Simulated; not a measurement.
An ordered 8-atom cell of B4SbP3 on the zincblende lattice (Pmm2): a relaxation of cell and atoms in a PAW code (r2SCAN). The starting cell comes from a relaxation with PBE.

```yaml
crystal:
  lattice:
    - [3.3346894507, 0.0, 0.0]
    - [0.0, 6.6883515832, 0.0]
    - [0.0, 0.0, 4.7332274866]
  atoms:
    - { symbol: P, position: [0.0, 0.2385762206, 0.0001821206] }
    - { symbol: B, position: [0.5, 0.225595555, 0.7668586578] }
    - { symbol: P, position: [0.5, 0.0, 0.5065187646] }
    - { symbol: B, position: [0.0, 0.0, 0.2649613664] }
    - { symbol: P, position: [0.0, 0.7614237794, 0.0001821206] }
    - { symbol: B, position: [0.5, 0.774404445, 0.7668586578] }
    - { symbol: Sb, position: [0.5, 0.5, 0.4971357541] }
    - { symbol: B, position: [0.0, 0.5, 0.1973025582] }
kpoints:
  mp_grid: { grid: [8, 4, 6] }
hamiltonian:
  xc: r2scan
scf:
  occupations: { method: fermi_dirac, width: 0.02 }
relax:
  f_tol: 0.005
  cell: {}
output:
  write_density: true
  write_potential: true
  elf: true
  volumetric_format: npy
```

The trajectory has 6 recorded frames, each with positions in Å and forces in eV/Å. The last, and any step after a large change of cell, is solved on a basis re-selected at its cell; pressure is positive in compression.

Step 1: energy 0.0 meV/atom from step 1, largest force component 0.129 eV/Å, pressure -1.33 GPa
```xyz
8
Lattice="3.3347 0.0000 0.0000 0.0000 6.6884 0.0000 0.0000 0.0000 4.7332" Properties=species:S:1:pos:R:3:forces:R:3 pbc="T T T"
P     0.0000    1.5957    0.0009    0.0000    0.0201    0.0003
B     1.6673    1.5089    3.6297    0.0000    0.0281   -0.0579
P     1.6673    0.0000    2.3975    0.0000    0.0000    0.0541
B     0.0000    0.0000    1.2541    0.0000    0.0000   -0.0053
P     0.0000    5.0927    0.0009    0.0000   -0.0201    0.0003
B     1.6673    5.1795    3.6297    0.0000   -0.0281   -0.0579
Sb    1.6673    3.3442    2.3531    0.0000    0.0000   -0.0629
B     0.0000    3.3442    0.9339    0.0000    0.0000    0.1295
```

Step 2: energy -0.5 meV/atom from step 1, largest force component 0.069 eV/Å, pressure -0.18 GPa
```xyz
8
Lattice="3.3265 0.0000 0.0000 0.0000 6.6716 0.0000 0.0000 0.0000 4.7223" Properties=species:S:1:pos:R:3:forces:R:3 pbc="T T T"
P     0.0000    1.5952    0.0008    0.0000   -0.0130    0.0002
B     1.6633    1.5106    3.6176    0.0000   -0.0376    0.0281
P     1.6633    0.0000    2.3925    0.0000    0.0000    0.0144
B     0.0000    0.0000    1.2495    0.0000    0.0000   -0.0072
P     0.0000    5.0764    0.0008    0.0000    0.0130    0.0002
B     1.6633    5.1610    3.6176    0.0000    0.0376    0.0281
Sb    1.6633    3.3358    2.3464    0.0000    0.0000    0.0055
B     0.0000    3.3358    0.9416    0.0000    0.0000   -0.0694
```

Problem. Estimate where the relaxation ends.

Solution.
Step 3: energy -0.6 meV/atom from step 1, largest force component 0.013 eV/Å, pressure -0.02 GPa
```xyz
8
Lattice="3.3260 0.0000 0.0000 0.0000 6.6680 0.0000 0.0000 0.0000 4.7196" Properties=species:S:1:pos:R:3:forces:R:3 pbc="T T T"
P     0.0000    1.5924    0.0008    0.0000    0.0118    0.0016
B     1.6630    1.5080    3.6173    0.0000   -0.0130   -0.0042
P     1.6630    0.0000    2.3918    0.0000    0.0000    0.0073
B     0.0000    0.0000    1.2501    0.0000    0.0000   -0.0051
P     0.0000    5.0757    0.0008    0.0000   -0.0118    0.0016
B     1.6630    5.1601    3.6173    0.0000    0.0130   -0.0042
Sb    1.6630    3.3340    2.3441    0.0000    0.0000    0.0092
B     0.0000    3.3340    0.9367    0.0000    0.0000   -0.0064
```

Step 4: energy -0.6 meV/atom from step 1, largest force component 0.008 eV/Å, pressure 0.00 GPa
```xyz
8
Lattice="3.3248 0.0000 0.0000 0.0000 6.6690 0.0000 0.0000 0.0000 4.7198" Properties=species:S:1:pos:R:3:forces:R:3 pbc="T T T"
P     0.0000    1.5929    0.0008    0.0000    0.0006    0.0002
B     1.6624    1.5073    3.6173    0.0000    0.0014    0.0002
P     1.6624    0.0000    2.3917    0.0000    0.0000   -0.0002
B     0.0000    0.0000    1.2495    0.0000    0.0000    0.0047
P     0.0000    5.0760    0.0008    0.0000   -0.0006    0.0002
B     1.6624    5.1617    3.6173    0.0000   -0.0014    0.0002
Sb    1.6624    3.3345    2.3455    0.0000    0.0000   -0.0083
B     0.0000    3.3345    0.9366    0.0000    0.0000    0.0030
```

Step 5: energy -0.6 meV/atom from step 1, largest force component 0.001 eV/Å, pressure 0.00 GPa
```xyz
8
Lattice="3.3253 0.0000 0.0000 0.0000 6.6682 0.0000 0.0000 0.0000 4.7198" Properties=species:S:1:pos:R:3:forces:R:3 pbc="T T T"
P     0.0000    1.5928    0.0008    0.0000   -0.0009    0.0000
B     1.6626    1.5073    3.6173    0.0000    0.0003   -0.0004
P     1.6626    0.0000    2.3919    0.0000    0.0000    0.0003
B     0.0000    0.0000    1.2498    0.0000    0.0000    0.0000
P     0.0000    5.0753    0.0008    0.0000    0.0009    0.0000
B     1.6626    5.1609    3.6173    0.0000   -0.0003   -0.0004
Sb    1.6626    3.3341    2.3449    0.0000    0.0000    0.0003
B     0.0000    3.3341    0.9366    0.0000    0.0000    0.0001
```

Step 6: energy -0.6 meV/atom from step 1, largest force component 0.001 eV/Å, pressure 0.00 GPa
```xyz
8
Lattice="3.3253 0.0000 0.0000 0.0000 6.6682 0.0000 0.0000 0.0000 4.7198" Properties=species:S:1:pos:R:3:forces:R:3 pbc="T T T"
P     0.0000    1.5928    0.0008    0.0000   -0.0009    0.0000
B     1.6626    1.5073    3.6173    0.0000    0.0003   -0.0004
P     1.6626    0.0000    2.3919    0.0000    0.0000    0.0003
B     0.0000    0.0000    1.2498    0.0000    0.0000    0.0000
P     0.0000    5.0753    0.0008    0.0000    0.0009    0.0000
B     1.6626    5.1609    3.6173    0.0000   -0.0003   -0.0004
Sb    1.6626    3.3341    2.3449    0.0000    0.0000    0.0003
B     0.0000    3.3341    0.9366    0.0000    0.0000    0.0001
```

The walk took 5 steps, besides SCFs solved again on a fresh basis, and changed the volume by -0.9 %. The last SCF, on a fresh basis, lies 0.6 meV an atom below the first. At the end: the symmetry is Pmm2 (No. 25, orthorhombic); a = 3.325 Å, b = 6.668 Å, c = 4.720 Å in the conventional setting, 13.08 Å³ an atom. P is surrounded by 4 B at 1.98–2.02 Å; B is surrounded by 3 P at 1.94–2.00 Å and 1 Sb at 2.23 Å; P is surrounded by 4 B at 1.94–2.02 Å; B is surrounded by 4 P at 2.02 Å; Sb is surrounded by 4 B at 2.18–2.23 Å and 2 Sb at 3.33 Å; B is surrounded by 2 P at 1.98 Å and 2 Sb at 2.18 Å.

Run as `dft run input.yaml --threads 4 --pin off --max-ram 6451MiB --backend cpu --events-out ev --progress --plain --runs-dir out`. Wall time 120 s on 4 threads of AMD EPYC (Zen 3) (shared host); peak host memory 0.73 GiB.

All values are calculated for a non-magnetic cell, which may be hypothetical.
